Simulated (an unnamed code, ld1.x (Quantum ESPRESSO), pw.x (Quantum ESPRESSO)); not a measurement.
**From atom to crystal: TM potential for caesium**

```
Element                 : caesium (Cs)
Generator               : ld1.x (Quantum ESPRESSO) 7.5
Type                    : norm-conserving Troullier–Martins (Kleinman–Bylander form)
Functional              : PBE
Relativity              : scalar-relativistic
Frozen core             : [Xe]
Valence charge          : 1
Reference configuration : 5d0 6s1 6p0
Partial waves           : 6s (bound): rc 4.20 bohr; 6p (bound, empty): rc 3.85 bohr; 5d (bound, empty): rc 4.20 bohr
Local potential         : all-electron potential smoothed inside 3.80 bohr (lloc = -1)
Core correction         : a·sin(br)/r model core inside 3.60 bohr
```

Atomic tests: cutoffs needed: 6 Ry and 6 Ry (the cutoffs (Ry, on a coarse ladder) from which the occupation-weighted sum of valence levels, in a spherical-Bessel basis at the reference potential, stays within 10 and 1 mRy of its value at 400 Ry); ghost test: no extra level below or beside the all-electron valence levels (s, p, d, f tested) (spherical-Bessel basis up to 400 Ry, 20 bohr box); largest excitation error: +5.3 meV (all-electron minus pseudo) for 5d0 6s0 6p1, out of 4 test configurations.

Crystal test: diamond Cs in pw.x 7.5, no spin, 8³ k-points, Fermi–Dirac smearing 0.01 Ry, cutoffs 50/200 Ry. The reference is all-electron LAPW (unnamed code) with the same functional, mesh and smearing; V0 and B0 come from Birch–Murnaghan fits to the pressures at five volumes. Errors are pseudo minus all-electron; Δ is the rms difference of the E(V) curves that follow from these fits, minima aligned, over ±6 % about the mean V0. Mesh and smearing are coarse, so the numbers serve the comparison and aren't converged zero-temperature values; the lattice is a test structure that the element need not adopt.

All-electron: a0 = 11.452 Å (V0 = 187.74 Å³/atom), B0 = 0.6 GPa.

Q: How far does the potential miss the all-electron equation of state?

A: mean pressure error (GPa): -0.02; a0 (Å): 11.322; a0 error (%): -1.14; B0 error (%): -3.8; Δ (meV/atom): 0.9. This is a poor potential for the solid. The logarithmic derivative shows an extra or strongly shifted pseudo pole above the reference energy (s near 0.00 Ry).

```
V (Å³/atom)  P all-electron (GPa)  P pseudo (GPa)
    178.799                  0.03            0.01
    183.505                  0.01           -0.01
    188.210                 -0.00           -0.02
    192.915                 -0.02           -0.03
    197.620                 -0.03           -0.05
```

Q: At the middle volume, how do free energy and pressure move when the wave cutoff is lowered (ecutrho kept at four times it)?

A:

```json
{"cutoff (Ry)": "22", "shift of F (meV/atom)": "+0.2", "shift of P (GPa)": "+0.00"}
{"cutoff (Ry)": "30", "shift of F (meV/atom)": "+0.0", "shift of P (GPa)": "+0.00"}
{"cutoff (Ry)": "40", "shift of F (meV/atom)": "+0.0", "shift of P (GPa)": "+0.00"}
```

The run at the middle volume (29 k-points, 9 iterations) took about 78 s on one core of a shared host (Neoverse-V2, 96 threads, 742 GiB, load 50).
